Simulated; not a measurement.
These are results of DFT PBE, scalar-relativistic, plane waves, PAW, not measurements. Settings: cutoff 420 eV, Γ-centred meshes spaced at most about 0.3 Å⁻¹, and about 0.25 Å⁻¹ or finer for metals (2π included), Gaussian smearing. Spin is collinear in cells that carry moments; the others ran without spin or lost their moments.

Temperature and zero-point effects are left out.

Two forms of Sr3RuO were relaxed alike.

A. (parallel moments up to 0.6 μB)

```
Sr Ru O
1.0
     5.01426    0.00000    0.00000
     0.00000    5.01426    0.00000
     0.00000    0.00000    5.01426
Sr Ru O
3 1 1
Direct
  0.50000 0.00000 0.00000
  0.00000 0.00000 0.50000
  0.00000 0.50000 0.00000
  0.50000 0.50000 0.50000
  0.00000 0.00000 0.00000
```

B. (no moments)

```
Sr Ru O
1.0
     3.70555    0.00000    0.00000
     0.00000    3.70555    0.00000
     0.00000    0.00000   18.67963
Sr Ru O
6 2 2
Direct
  0.00000 0.50000 0.78106
  0.50000 0.00000 0.93229
  0.50000 0.00000 0.21894
  0.00000 0.50000 0.06771
  0.50000 0.00000 0.39991
  0.00000 0.50000 0.60009
  0.00000 0.50000 0.30460
  0.50000 0.00000 0.69540
  0.00000 0.50000 0.93369
  0.50000 0.00000 0.06631
```

**Question.** Which form is favoured at zero pressure, and by what margin per atom?

**Answer.** B is lower, by 78 meV/atom. A has the antiperovskite type, space group Pm-3m (No. 221), 25.2 Å³/atom and no gap on its mesh; B has space group P4/nmm (No. 129), 25.6 Å³/atom and no gap. Counting Ru or Sr atoms around O (for each partner element, those within 1.25 times its shortest distance or 1.15 times the sum of covalent radii, where it is the nearest in units of that sum or under 1.3), A and B both have O 6. Their magnetic states differ too. Both come from invented guesses.

A magnetic state wasn't ruled out in cells without spin, among them P4/nmm. The magnetic state reached may not be the lowest. Cells relaxed within their symmetry can be saddle points. Some types were kept out of the candidates beforehand, so the set may lack a known form.
